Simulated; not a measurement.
## Polymorphs of Zn3CdSe4

These are results of an electronic-structure code, DFT PBE, scalar-relativistic, plane waves, PAW, not measurements. Settings: cutoff 420 eV, Γ-centred meshes spaced at most about 0.3 Å⁻¹ (2π included), Gaussian smearing. No spin polarisation.

Formation energies are uncorrected and refer to the elements' standard structures at the same level.

Temperature and zero-point effects are left out. The comparison covers the computed candidates alone. Kohn–Sham gaps at this level usually fall short of measured ones. The reference form of Se is held partly by dispersion forces, which this level lacks.

Invented guesses and database cells were relaxed alike, and ends that match in structure were merged. ΔE counts from the first row. Coordination counts Se atoms around Cd and Zn (those within 1.25 times the shortest such distance or 1.15 times the sum of covalent radii). The ends were matched against large subsets of the Crystallography Open Database and the Materials Project, so a missing match doesn't prove that a structure is unreported.

```
#                            reached from  type and space group  atoms  Å³/atom  coordination  ΔE (meV/atom)  gap on mesh (eV)       in databases
1  Zn and Cd ordered on zinc blende sites       I-42m (No. 121)      8     25.0    Zn 4, Cd 4              0              0.93           no match
2     a cell proposed by chemical analogy       Pmn2_1 (No. 31)     16     25.0    Zn 4, Cd 4              1              0.96           no match
3  Zn and Cd ordered on zinc blende sites       P-4m2 (No. 115)      8     25.0    Zn 4, Cd 4              2              0.89           no match
4                a Materials Project cell       P-43m (No. 215)      8     25.0    Zn 4, Cd 4              5              0.92  Materials Project
5     a cell proposed by chemical analogy         R3m (No. 160)      8     25.0    Zn 4, Cd 4             10              0.75           no match
6     Zn and Cd ordered on wurtzite sites        P3m1 (No. 156)      8     25.0    Zn 4, Cd 4             15              0.78           no match
```

The first two are tied within the noise. The first: Space group I-42m (No. 121), tetragonal, a = 5.851 Å, c = 11.667 Å. Around Zn on a site of symmetry -4 lie 4 Se at 2.50 Å; Zn on a site of symmetry -42m has 4 Se at 2.48 Å; Cd has 4 Se at 2.66 Å; Se is surrounded by 3 Zn at 2.48–2.50 Å and 1 Cd at 2.66 Å. Its energy over the elements is −0.686 eV/atom. Whether it is stable depends on the other phases of the system, which aren't compared here. It is an invented cell; the lowest one relaxed from a database has Zn and Cd ordered on zinc blende sites, space group P-43m (No. 215) and lies 5 meV/atom higher.

```cif
data_structure
_symmetry_space_group_name_H-M 'I-42m'
_symmetry_Int_Tables_number 121
_cell_length_a 5.8508
_cell_length_b 5.8508
_cell_length_c 11.6667
_cell_angle_alpha 90.000
_cell_angle_beta 90.000
_cell_angle_gamma 90.000
_cell_volume 399.38
loop_
_atom_site_label
_atom_site_type_symbol
_atom_site_symmetry_multiplicity
_atom_site_Wyckoff_symbol
_atom_site_fract_x
_atom_site_fract_y
_atom_site_fract_z
_atom_site_occupancy
Zn1 Zn 4 d 0.50000 0.00000 0.25000 1
Zn2 Zn 2 b 0.50000 0.50000 0.00000 1
Cd1 Cd 2 a 0.00000 0.00000 0.00000 1
Se1 Se 8 i 0.73672 0.26328 0.13066 1
```

The second: Space group Pmn2_1 (No. 31), orthorhombic, a = 8.258 Å, b = 7.147 Å, c = 6.773 Å. Around Zn on a site of symmetry 1 lie 4 Se at 2.48–2.50 Å; Zn on a site of symmetry m has 4 Se at 2.48–2.49 Å; around Cd lie 4 Se at 2.66–2.68 Å; around Se on a site of symmetry 1 lie 3 Zn at 2.48–2.49 Å and 1 Cd at 2.66 Å; 2 more sites not described. Counting Se atoms around Cd and Zn, the first and the second both have Zn 4, Cd 4. Shaken at random and relaxed again, row 3 came back. Cells without such a test can be saddle points.

```
Zn Cd Se
1.0
     8.25842    0.00000    0.00000
     0.00000    7.14700    0.00000
     0.00000    0.00000    6.77319
Zn Cd Se
6 2 8
Direct
  0.75101 0.66432 0.50078
  0.24899 0.66432 0.50078
  0.00000 0.17266 0.50197
  0.25100 0.33568 0.00078
  0.74899 0.33568 0.00078
  0.50000 0.82734 0.00198
  0.50000 0.16448 0.50271
  0.00000 0.83552 0.00271
  0.23806 0.34081 0.36823
  0.00000 0.83817 0.39799
  0.50000 0.81298 0.36931
  0.76194 0.34081 0.36823
  0.50000 0.16183 0.89799
  0.00000 0.18702 0.86931
  0.73806 0.65919 0.86823
  0.26193 0.65919 0.86823
```

Some structure types and database cells were kept out of the candidates from the start, so a known form may be missing.
